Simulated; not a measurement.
input.yaml

```yaml
crystal:
  lattice:
    - [2.6656001479, 0.0, 0.0]
    - [0.0, 2.6656001479, 0.0]
    - [0.0, 0.0, 2.6656001479]
  atoms:
    - { symbol: Nb, position: [0.0, 0.0, 0.0] }
hamiltonian:
  xc: lda
  pseudopotentials:
    kind: paw
    paw:
      Nb: "pseudopotentials/Nb.paw"
basis:
  ecutwfc: 420
  fft_grid_basis: typed
kpoints:
  mp_grid: { grid: [19, 19, 19], shift: [0, 0, 0] }
magnetization:
  spin_polarized: false
scf:
  occupations: { method: fermi_dirac, width: 0.1 }
output:
  write_density: true
  write_potential: true
  elf: true
  volumetric_format: npy
```

and its output:

```
Warning: the record states the generating functional pbe (its physics header spells it `PBE`), which answers neither for hamiltonian.xc's functional nor for the lda family's — results may be inconsistent (PPs are generated against a specific XC)
Engine: dft, aarch64-unknown-linux-gnu
Pseudopotentials: kind: paw
Pseudopotential: Nb, paw, valence charge 13, recommended cutoff 420 eV (normal) 
Functional definition: SPW92
  exchange = slater_x
  correlation = pw_c
Crystal: 1 atoms, lattice volume = 18.940 Å³
Basis set: ecut = 420 eV, 365 PW (Γ)
Bands: 11, of which v1, the nominal top of the filled ones, is band 7 counted from 1 (6 counted from 0)
Symmetry: 48 space group operations
Space group: Pm-3m (ITA 221), of the structure as read, at distance tolerance 2.7e-5 Å
k-points: 220 of 6859
Non-local potential: Nb, projectors of the file, l = 0: 3, l = 1: 2, l = 2: 2, l = 3: 1
PAW form: soft (Blöchl's): semilocal exchange-correlation on the pseudo side does not see the compensation charge
PAW frozen core: Nb, regenerated for the run's functional, and the local potential with it (the file was generated under x = pbe(κ = 0.804, μ = 0.2195149727645171), c = pbe(β = 0.06672455060314922))
PAW one-centre angular grid: Nb, 590 points (default); XC on 64 Gauss nodes
Initial density: superposition of atomic densities (neutral atoms: chi_scale 0, normalization atom), corrected by the library's trained network
Initial wavefunctions: pseudopotential atomic-orbital guess
Functional: x = slater, c = lda
SCF iter   1: F=—  HF=-4441.604441 eV  |F-HF|=—  |Δ(HF+E_count)|=         —  Δρ=6.83e-3  dr2=2.63e-3  ethr=1.77e-3  ⟨swp⟩=5.0  Hψ=14352  notcnv=0
SCF iter   2: F=—  HF=-4441.603971 eV  |F-HF|=—  |Δ(HF+E_count)|=   4.69e-4  Δρ=3.86e-3  dr2=9.20e-4  ethr=2.02e-5  ⟨swp⟩=1.6  Hψ=4439  notcnv=0
SCF iter   3: F=—  HF=-4441.603764 eV  |F-HF|=—  |Δ(HF+E_count)|=   2.07e-4  Δρ=3.78e-4  dr2=1.75e-5  ethr=7.07e-6  ⟨swp⟩=2.2  Hψ=3884  notcnv=0
SCF iter   4: F=—  HF=-4441.603763 eV  |F-HF|=—  |Δ(HF+E_count)|=   9.52e-7  Δρ=2.13e-4  dr2=8.45e-6  ethr=1.34e-7  ⟨swp⟩=2.0  Hψ=3893  notcnv=0
SCF iter   5: F=—  HF=-4441.603760 eV  |F-HF|=—  |Δ(HF+E_count)|=   3.32e-6  Δρ=7.03e-5  dr2=6.87e-7  ethr=6.50e-8  ⟨swp⟩=2.8  Hψ=3723  notcnv=0
SCF iter   6: F=-4441.603759 eV  HF=-4441.603759 eV  |F-HF|=6.95e-9  |Δ(HF+E_count)|=   3.01e-7  Δρ=7.89e-6  dr2=7.96e-9  ethr=7.69e-10  ⟨swp⟩=3.4  Hψ=8660  notcnv=0
SCF 1 converged in 6 iterations: F = -4441.603759 eV  dr2 = 7.96e-9
SCF converged after 6 iterations
Free energy (F): -4441.603759 eV
Harris-Foulkes:  -4441.603759 eV  (|F-HF|=6.95e-9)
Internal energy: -4441.564402 eV  (E = F + TS)
E sigma→0 (E₀):  -4441.584081 eV
Entropy (-TS):   -0.039357 eV (-39.357 meV/atom)
Fermi energy:    16.607194 eV
--- Per-component energies (eV) ---
  E_band       = -84.438345
  E_kinetic    = 397.166939
  E_local      = -777.148536  (includes V_loc(G=0)·N_el)
  E_nonlocal   = 126.632365
  E_hartree    = 246.817060
  E_xc         = -174.421813
  E_vxc        = -212.637281  (∫ρ·V_xc dr)
  E_paw        = -2965.891165  (= ΣΔE_a)
  E_vpaw       = -112.083507  (= ΣTr[D̂ρ^β])
  E_aug_tail   = 0.000006  (compensation charges beyond the density's cutoff)
  E_ewald      = -1295.144952
  E_core_change = 0.425694  (= ΣΔE_core)
  E_smearing   = -0.039357  (= −TS)
  E_closure    = 0.000000  (closes the sum)
  Σ components = -4441.603759   (vs F -4441.603759, Δ=0.00e0)
--- Band table (eV; the first three rows and the last of 220) ---
  k-point 0: bands = ["-37.9053", "-13.1098", "-13.1098", "-13.1098", "10.8944", "13.5832", "13.5832", "22.0440", "22.0440", "22.0440", "31.6317"]
  k-point 1: bands = ["-37.8991", "-13.1611", "-13.1054", "-13.1054", "10.9802", "13.6061", "13.6817", "21.9013", "21.9013", "22.0537", "31.2197"]
  k-point 2: bands = ["-37.8811", "-13.3078", "-13.0928", "-13.0928", "11.2219", "13.6732", "13.9777", "21.5155", "21.5155", "22.0819", "30.2486"]
  k-point 219: bands = ["-37.2301", "-14.3284", "-14.3269", "-14.3269", "13.8343", "13.8808", "13.8808", "24.1072", "24.5059", "24.5059", "29.3347"]
```

Timing: the run behind this took 1.8 s of wall time on 2 threads of Arm Neoverse V1. The host was shared, and the program was a development build.
